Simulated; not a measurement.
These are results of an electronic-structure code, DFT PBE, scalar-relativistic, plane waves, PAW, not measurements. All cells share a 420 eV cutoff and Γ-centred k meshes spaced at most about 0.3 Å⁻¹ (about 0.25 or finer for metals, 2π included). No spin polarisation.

All energies are static (0 K, no zero-point motion).

Two forms of AlIn3Sb2 were relaxed alike.

A.

```
CELL_PARAMETERS angstrom
5.92603 0.00000 0.00000
-2.96302 5.13209 0.00000
0.00000 0.00000 5.84612
ATOMIC_POSITIONS crystal
Al 0.00000 0.00000 0.50000
In 0.50000 0.00000 0.00000
In 0.00000 0.50000 0.00000
In 0.50000 0.50000 0.00000
Sb 0.33333 0.66667 0.50000
Sb 0.66667 0.33333 0.50000
```

B.

```
CELL_PARAMETERS angstrom
6.19339 0.00000 0.00000
-3.09669 5.36363 0.00000
0.00000 0.00000 5.40114
ATOMIC_POSITIONS crystal
Al 0.00000 0.00000 0.50000
In 0.50000 0.50000 0.00000
In 0.50000 0.00000 0.00000
In 0.00000 0.50000 0.00000
Sb 0.66667 0.33333 0.50000
Sb 0.33333 0.66667 0.50000
```

Question: Which form is favoured at zero pressure, and by what margin per atom?

Answer: They are level within the accuracy (6 meV/atom apart, with A the lower in these runs). A has space group P6/mmm (No. 191), 29.6 Å³/atom and no gap on its mesh; B has space group P6/mmm (No. 191), 29.9 Å³/atom and no gap. Counting Sb atoms around Al and In (those within 1.25 times the shortest such distance or 1.15 times the sum of covalent radii; the shortest distance is added where it is long for a bond), A has Al 6 from 3.4 Å, In 4 from 3.4 Å and B has Al 6 from 3.6 Å, In 4. Even the lower one lies +0.35 eV/atom against the reference forms of the elements (uncorrected), so neither is stable at this level. In A, Al is surrounded by 6 Sb at 3.42 Å; In has 4 In at 2.96 Å and 4 Sb at 3.39 Å; Sb is surrounded by 6 In at 3.39 Å, 3 Sb at 3.42 Å and 3 Al at 3.42 Å. In B, Al is surrounded by 6 Sb at 3.58 Å and 12 In at 4.11 Å; around In lie 4 In at 3.10 Å, 4 Sb at 3.24 Å and 4 Al at 4.11 Å; around Sb lie 6 In at 3.24 Å, 3 Al at 3.58 Å and 3 Sb at 3.58 Å. Both come from invented guesses. The lowest form computed isn't among them: it has space group P-6m2 (No. 187), 26.8 Å³/atom and lies 185 meV/atom below the best shown.

For metals, differences of a few meV/atom aren't resolved. These runs have no spin–orbit coupling, which can matter for Sb. Cells relaxed within their symmetry can be saddle points. Some types were kept out of the candidates beforehand, so the set may lack a known form.
